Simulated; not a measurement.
An ordered 6-atom cell of AlB2Sb3 on the zincblende lattice (Imm2): a relaxation of cell and atoms in a PAW code (r2SCAN). The starting cell comes from a relaxation with PBE.

```yaml
crystal:
  lattice:
    - [-1.955756009, 5.9314718588, 2.8264653889]
    - [1.955756009, -5.9314718588, 2.8264653889]
    - [1.955756009, 5.9314718588, -2.8264653889]
  atoms:
    - { symbol: B, position: [0.6733598697, 1.0017968623, 0.6715630074] }
    - { symbol: Sb, position: [0.458226073, 0.274182174, 0.184043899] }
    - { symbol: B, position: [0.3302338549, 0.0017968623, 0.3284369926] }
    - { symbol: Sb, position: [0.090138275, 0.274182174, 0.815956101] }
    - { symbol: Al, position: [0.0018315326, 0.0018315326, 0.0] }
    - { symbol: Sb, position: [0.6962103948, 0.1962103948, 0.5] }
kpoints:
  mp_grid: { grid: [8, 8, 8] }
hamiltonian:
  xc: r2scan
scf:
  occupations: { method: fermi_dirac, width: 0.02 }
relax:
  f_tol: 0.005
  cell: {}
```

The trajectory has 6 recorded frames, each with positions in Å and forces in eV/Å. Some frames, the last among them, repeat a geometry solved again on a basis re-selected at its cell; pressure is positive in compression.

Step 1: energy 0.0 meV/atom from step 1, largest force component 0.117 eV/Å, pressure -1.14 GPa
```xyz
6
Lattice="-1.9558 5.9315 2.8265 1.9558 -5.9315 2.8265 1.9558 5.9315 -2.8265" Properties=species:S:1:pos:R:3:forces:R:3 pbc="T T T"
B     1.9558    2.0352    2.8366    0.0000    0.0081    0.0225
Sb    0.0000    2.1833    1.5499    0.0000   -0.0509   -0.0571
B     0.0000    3.8962    0.0102    0.0000   -0.0081    0.0225
Sb    1.9558    3.7482   -1.2765    0.0000    0.0509   -0.0571
Al    0.0000    0.0000    0.0104    0.0000    0.0000   -0.0484
Sb    0.0000    5.9315    1.1092    0.0000    0.0000    0.1174
```

Step 2: energy -0.5 meV/atom from step 1, largest force component 0.141 eV/Å, pressure +0.78 GPa
```xyz
6
Lattice="-1.9410 5.8857 2.8055 1.9410 -5.8857 2.8055 1.9410 5.8857 -2.8055" Properties=species:S:1:pos:R:3:forces:R:3 pbc="T T T"
B     1.9410    2.0176    2.8169    0.0000   -0.0033   -0.0208
Sb    0.0000    2.1520    1.5284    0.0000    0.0971    0.0854
B     0.0000    3.8681    0.0114    0.0000    0.0033   -0.0208
Sb    1.9410    3.7337   -1.2771    0.0000   -0.0971    0.0854
Al    0.0000    0.0000    0.0093    0.0000    0.0000    0.0122
Sb    0.0000    5.8857    1.1194    0.0000    0.0000   -0.1413
```

Q: How does the relaxation go on, and where does it end?

A:
Step 3: energy -1.3 meV/atom from step 1, largest force component 0.017 eV/Å, pressure +0.01 GPa
```xyz
6
Lattice="-1.9485 5.9040 2.8105 1.9485 -5.9040 2.8105 1.9485 5.9040 -2.8105" Properties=species:S:1:pos:R:3:forces:R:3 pbc="T T T"
B     1.9485    2.0254    2.8206    0.0000    0.0009    0.0108
Sb    0.0000    2.1681    1.5385    0.0000   -0.0035   -0.0170
B     0.0000    3.8786    0.0101    0.0000   -0.0009    0.0108
Sb    1.9485    3.7359   -1.2719    0.0000    0.0035   -0.0170
Al    0.0000    0.0000    0.0087    0.0000    0.0000    0.0019
Sb    0.0000    5.9040    1.1098    0.0000    0.0000    0.0104
```

Step 4: energy -1.3 meV/atom from step 1, largest force component 0.011 eV/Å, pressure -0.03 GPa
```xyz
6
Lattice="-1.9459 5.9061 2.8144 1.9459 -5.9061 2.8144 1.9459 5.9061 -2.8144" Properties=species:S:1:pos:R:3:forces:R:3 pbc="T T T"
B     1.9459    2.0256    2.8256    0.0000    0.0009   -0.0083
Sb    0.0000    2.1689    1.5386    0.0000   -0.0060    0.0111
B     0.0000    3.8805    0.0112    0.0000   -0.0009   -0.0083
Sb    1.9459    3.7373   -1.2758    0.0000    0.0060    0.0111
Al    0.0000    0.0000    0.0099    0.0000    0.0000   -0.0051
Sb    0.0000    5.9061    1.1121    0.0000    0.0000   -0.0006
```

Step 5: energy -1.3 meV/atom from step 1, largest force component 0.001 eV/Å, pressure 0.00 GPa
```xyz
6
Lattice="-1.9471 5.9045 2.8125 1.9471 -5.9045 2.8125 1.9471 5.9045 -2.8125" Properties=species:S:1:pos:R:3:forces:R:3 pbc="T T T"
B     1.9471    2.0254    2.8232    0.0000    0.0003   -0.0002
Sb    0.0000    2.1678    1.5384    0.0000   -0.0002    0.0004
B     0.0000    3.8791    0.0108    0.0000   -0.0003   -0.0002
Sb    1.9471    3.7367   -1.2741    0.0000    0.0002    0.0004
Al    0.0000    0.0000    0.0091    0.0000    0.0000   -0.0005
Sb    0.0000    5.9045    1.1113    0.0000    0.0000    0.0002
```

Step 6: energy -1.3 meV/atom from step 1, largest force component 0.001 eV/Å, pressure 0.00 GPa
```xyz
6
Lattice="-1.9471 5.9045 2.8125 1.9471 -5.9045 2.8125 1.9471 5.9045 -2.8125" Properties=species:S:1:pos:R:3:forces:R:3 pbc="T T T"
B     1.9471    2.0254    2.8232    0.0000    0.0003   -0.0002
Sb    0.0000    2.1678    1.5384    0.0000   -0.0002    0.0004
B     0.0000    3.8791    0.0108    0.0000   -0.0003   -0.0002
Sb    1.9471    3.7367   -1.2741    0.0000    0.0002    0.0004
Al    0.0000    0.0000    0.0091    0.0000    0.0000   -0.0006
Sb    0.0000    5.9045    1.1113    0.0000    0.0000    0.0002
```

The walk took 5 steps, besides SCFs solved again on a fresh basis, and changed the volume by -1.4 %. The last SCF, on a fresh basis, lies 1.3 meV an atom below the first. At the end: the symmetry is Imm2 (No. 44, orthorhombic); conventional cell a = 3.894 Å, b = 11.809 Å, c = 5.625 Å, 21.56 Å³ an atom. B has 4 Sb at 2.29–2.34 Å; Sb has 3 B at 2.29–2.34 Å and 1 Al at 2.65 Å; Al has 4 Sb at 2.59–2.65 Å; Sb has 2 B at 2.31 Å and 2 Al at 2.59 Å.

Run as `dft run input.yaml --threads 4 --pin off --max-ram 6451MiB --backend cpu --events-out ev --progress --plain --runs-dir out`. It took 2.5 min on 4 threads of Intel(R) Xeon(R) Processor @ 2.50GHz (Skylake/Cascade Lake) (shared host); peak host memory 0.95 GiB.

Simulation only: spin-unpolarised, and no claim that this is the phase found in nature.
